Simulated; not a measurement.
Theory: DFT PBE, scalar-relativistic, plane waves, PAW, and for the lanthanide a 4f-in-core norm-conserving potential. All cells share a 630 eV cutoff and Γ-centred k meshes spaced at most about 0.3 Å⁻¹ (about 0.25 or finer for metals, 2π included). No spin polarisation.

These are static total energies at zero pressure.

Compare these two cells of DyBe, each relaxed at this level.

A. Space group P6_3/mmc (No. 194), hexagonal, a = 4.718 Å, c = 4.032 Å. Dy has 3 Be at 2.72 Å, 6 Dy at 3.39 Å, 6 Be at 3.39 Å and 2 Dy at 4.03 Å; Be has 2 Be at 2.02 Å and 3 Dy at 2.72 Å.

B. Space group Pm-3m (No. 221), cubic, a = 3.398 Å. Dy has 8 Be at 2.94 Å and 6 Dy at 3.40 Å; around Be lie 8 Dy at 2.94 Å and 6 Be at 3.40 Å.

Question: Which would you expect to be lower, and how large is the difference?

Answer: A is lower, by 97 meV/atom. A has space group P6_3/mmc (No. 194), 19.4 Å³/atom and no gap on its mesh; B has the caesium chloride type, space group Pm-3m (No. 221), 19.6 Å³/atom and no gap. Counting all near atoms (those within 1.25 times the shortest distance at each site; a plus sign parts nearer from farther groups), A has Dy 3+12, Be 2 and B has Dy 8+6, Be 8+6. Both come from invented guesses.

Cells relaxed within their symmetry can be saddle points.

The lanthanide is trivalent by construction, without f bands, f moments or other valences.
